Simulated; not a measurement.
The calculation used DFT PBE, scalar-relativistic, plane waves, PAW. All cells share a 420 eV cutoff and Γ-centred k meshes spaced about 0.3 Å⁻¹ or finer (0.25 for metals, 2π included). Collinear spin where magnetic atoms keep a moment.

Temperature and zero-point effects are left out.

Two relaxed structures of YbRh2:

A. (ferromagnetic moments up to 0.3 μB)

Space group P6/mmm (No. 191). a = 4.468 Å, b = 4.468 Å, c = 3.144 Å, α = 90.00°, β = 90.00°, γ = 120.00°
| atom | site | symmetry | x | y | z |
| --- | --- | --- | --- | --- | --- |
| Yb | 1b | 6/mmm | 0.0000 | 0.0000 | 0.5000 |
| Rh | 2c | -6m2 | 0.3333 | 0.6667 | 0.0000 |

B. (ferromagnetic moments up to 0.3 μB)

Space group P4/mbm (No. 127). a = 5.115 Å, b = 5.115 Å, c = 4.502 Å, α = 90.00°, β = 90.00°, γ = 90.00°
```csv
atom,site,symmetry,x,y,z
Yb,2b,4/m..,0.0000,0.0000,0.5000
Rh,4g,m.2m,0.1768,0.6768,0.0000
```

**Question.** Which form is favoured at zero pressure, and by what margin per atom?

**Answer.** B is lower, by 13 meV/atom. A has space group P6/mmm (No. 191), 18.1 Å³/atom and no gap on its mesh; B has space group P4/mbm (No. 127), 19.6 Å³/atom and no gap. Counting all near atoms (those within 1.25 times the shortest distance at each site; a plus sign parts nearer from farther groups), A has Yb 14, Rh 3+8 and B has Yb 8+4, Rh 5+4. The lower one is the more open, so pressure narrows the difference. In A, Yb has 12 Rh at 3.02 Å and 2 Yb at 3.14 Å; around Rh lie 3 Rh at 2.58 Å, 6 Yb at 3.02 Å and 2 Rh at 3.14 Å. In B, Yb is surrounded by 8 Rh at 2.94 Å and 4 Yb at 3.62 Å; Rh is surrounded by 5 Rh at 2.56–2.67 Å and 4 Yb at 2.94 Å. Both come from trial cells of a structure search, whose lowest cell (cubic Laves (C15) type, Fd-3m, 17.8 Å³/atom) lies 262 meV/atom below the lower of the two. The part of the Crystallography Open Database at hand lists YbRh2 in space group No. 227, which no cell shown has.

The k mesh leaves some 4 meV/atom of noise in the energy of each metallic cell. The 4f shell of Yb is treated without a Hubbard U. The magnetic state reached may not be the lowest. Cells relaxed within their symmetry can be saddle points. Some candidate types were left out of the draw beforehand, so a known form may be missing.

Time and hardware: 3 of the runs behind this (PBE cell relaxation; inputs of 3 to 6 atoms) needed 54 s to 6.6 min of wall time each, on one thread of Intel Xeon at 2.7 GHz. Launch command: `dft run input.yaml --threads 1 --pin off --max-ram 2560MiB --backend cpu --events-out ev --progress --plain --runs-dir out`. The hosts were shared, so the times are rough. The program was a development build.
